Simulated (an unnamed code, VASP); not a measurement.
Cu2O: VASP beside the unnamed code

```
CELL_PARAMETERS angstrom
4.30419 0.00000 0.00000
0.00000 4.30419 0.00000
0.00000 0.00000 3.79449
ATOMIC_POSITIONS crystal
Cu 0.00000 0.00000 0.00000
Cu 0.50000 0.50000 0.00000
Cu 0.00000 0.50000 0.49897
Cu 0.50000 0.00000 0.50103
O 0.00000 0.50000 0.99882
O 0.50000 0.00000 0.00118
```

Alike in both runs: functional PBE; k mesh 6 × 6 × 4; occupations gaussian, width 0.1 eV; no spin polarisation.

The unnamed code relaxed the structure, and its values are those at the end. VASP's run is a single point on that final structure, the one shown.

|  | VASP | unnamed code |
| --- | --- | --- |
| version | VASP 6.6.1 | unnamed code |
| potentials or method | VASP PAW PBE potentials, release 64 (Cu, O) | scalar-relativistic, plane waves, PAW |
| plane-wave cutoff (eV) | 520 | 420 |
| valence electrons in the cell | 56 | 88 |

The unnamed code gave:

```
gap on the k mesh at the Fermi level (eV) : none
pressure (GPa)                            : 0.0
```

Task: What did VASP give for the same quantities?

Result: gap on the k mesh at the Fermi level (eV): none; pressure (GPa): 0.6.

A gap of «none» marks a metal or a gap that the smearing closes. The two sets of potentials don't hold the same shells in valence.

Caveats: the k mesh is coarse (spacing up to 0.41 Å⁻¹), so the values aren't converged; the run has no spin polarisation; semilocal functionals often make such compounds metallic where correlation or magnetic order opens a gap, which also shifts bond lengths. With open d or f shells a metallic result of PBE can be an artefact of self-interaction; +U or a hybrid may open a gap.

Cost of the runs:

|  | VASP | unnamed code |
| --- | --- | --- |
| wall time | not given | 6.3 min |
| run on | 1 core | 1 thread |
| processor | Intel Xeon Platinum 8559C (Emerald Rapids) | not recorded |
| launch command | `mpirun -np 1 vasp_std > vasp.out` | `dft run input.yaml --threads 1 --pin off --max-ram 2560MiB --backend cpu --events-out ev --progress --plain --runs-dir out` |

Each time is that of a single run on a host shared with other jobs, which can slow it. The unnamed code's time covers its whole relaxation, of 21 steps. The unnamed code was a development build. These times show the scale of the cost.
